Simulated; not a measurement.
The calculation used DFT PBE, scalar-relativistic, plane waves, PAW. All cells share a 420 eV cutoff and Γ-centred k meshes spaced at most about 0.3 Å⁻¹ (about 0.25 or finer for metals, 2π included). No spin polarisation in the final relaxations.

Each of these unrelaxed guesses is relaxed in cell and atoms within its symmetry. A guess keeps its type if space group and coordination stay and the shape of the cell changes little (axis ratios within about 15 %, angles within 6°); the volume may change.

1. P

```
P
1.0
     1.80352   -3.72405    0.00000
     1.80352    3.72405    0.00000
     0.00000    0.00000   11.33247
P
8
Direct
  0.00000 0.00000 0.00000
  0.00000 0.00000 0.50000
  0.61110 0.38890 0.25000
  0.38890 0.61110 0.75000
  0.61740 0.38260 0.38150
  0.38260 0.61740 0.88150
  0.38260 0.61740 0.61850
  0.61740 0.38260 0.11850
```

2. WSe3

```
W Se
1.0
     5.30497    0.00000    0.00000
    -2.65248    4.59424    0.00000
     0.00000    0.00000    9.45063
W Se
2 6
Direct
  0.33333 0.66667 0.25000
  0.66667 0.33333 0.75000
  0.00000 0.00000 0.25000
  0.00000 0.00000 0.75000
  0.33333 0.66667 0.58022
  0.66667 0.33333 0.08022
  0.66667 0.33333 0.41978
  0.33333 0.66667 0.91978
```

Question: Which guesses survive the relaxation?

Answer: Guess 2 keeps its type.

| guess | kept | start group | end group | V start (Å³/atom) | V end | b/a and c/a, end over start | nearest neighbours start | nearest neighbours end |
| --- | --- | --- | --- | --- | --- | --- | --- | --- |
| 1 | no | Cmcm | P6_3/mmc | 19.0 | 14.9 | - | P 1/2/4 | P 6 |
| 2 | yes | P6_3/mmc | P6_3/mmc | 28.8 | 19.0 | 1.00, 1.00 | Se 9/11, W 11 | Se 9/11, W 11 |

Neighbours count within 15 % of an atom's shortest distance; end groups are read at 0.02 Å (0.05 Å in metals).

Spin–orbit coupling, which can matter for W, is left out. A magnetic state wasn't ruled out in cells without spin, among them WSe3 P6_3/mmc. Cells relaxed within their symmetry can be saddle points.

In counts of neighbours, a slash parts the counts of unlike sites.

Cost: of two of the runs behind this (PBE cell relaxation; inputs of 8 atoms), the shorter needed 54 s of wall time and the longer 3.6 min, on one thread of Arm Neoverse V1 or Arm Neoverse V2. Launch command: `dft run input.yaml --threads 1 --pin off --max-ram 2560MiB --backend cpu --events-out ev --progress --plain --runs-dir out`. The hosts were shared, so the times are rough. The program was a development build.
